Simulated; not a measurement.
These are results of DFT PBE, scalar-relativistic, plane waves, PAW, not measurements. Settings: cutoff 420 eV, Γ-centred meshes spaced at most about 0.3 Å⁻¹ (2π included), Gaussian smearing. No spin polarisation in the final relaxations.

These are static total energies at zero pressure.

Two relaxed structures of Be2ZnO3:

A. Space group P6_3mc (No. 186), hexagonal, a = 2.873 Å, c = 14.487 Å. Be on its first site has 1 O at 1.62 Å and 3 O at 1.74 Å; around Be on its second site lie 1 O at 1.61 Å and 3 O at 1.75 Å; Zn has 4 O at 1.92–1.97 Å; around O on its first site lie 1 Be at 1.62 Å and 3 Be at 1.75 Å; around O on its second site lie 3 Be at 1.74 Å and 1 Zn at 1.97 Å; 1 more site not described.

B. Space group I-4m2 (No. 119), tetragonal, a = 2.844 Å, c = 12.659 Å. Around Be lie 4 O at 1.68–1.69 Å; Zn has 4 O at 1.96 Å; O on a site of symmetry 2mm has 2 Be at 1.68 Å and 2 Zn at 1.96 Å; O on a site of symmetry -4m2 is surrounded by 4 Be at 1.69 Å.

Question: Which would you expect to be lower, and how large is the difference?

Answer: B is lower, by 54 meV/atom. A has Be and Zn ordered on wurtzite sites, space group P6_3mc (No. 186), 8.6 Å³/atom and a gap of 2.46 eV on its mesh; B has Be and Zn ordered on zinc blende sites, space group I-4m2 (No. 119), 8.5 Å³/atom and a gap of 3.08 eV. Both come from invented guesses.

Kohn–Sham gaps at this level usually fall short of measured ones. Cells relaxed within their symmetry can be saddle points.

Cost: of two of the runs behind this (PBE cell relaxation; inputs of 6 to 12 atoms), the shorter needed 77 s of wall time and the longer 80 s, on one thread of Arm Neoverse V2. Launch command: `dft run input.yaml --threads 1 --pin off --max-ram 2560MiB --backend cpu --events-out ev --progress --plain --runs-dir out`. The hosts were shared, so the times are rough. The program was a development build.
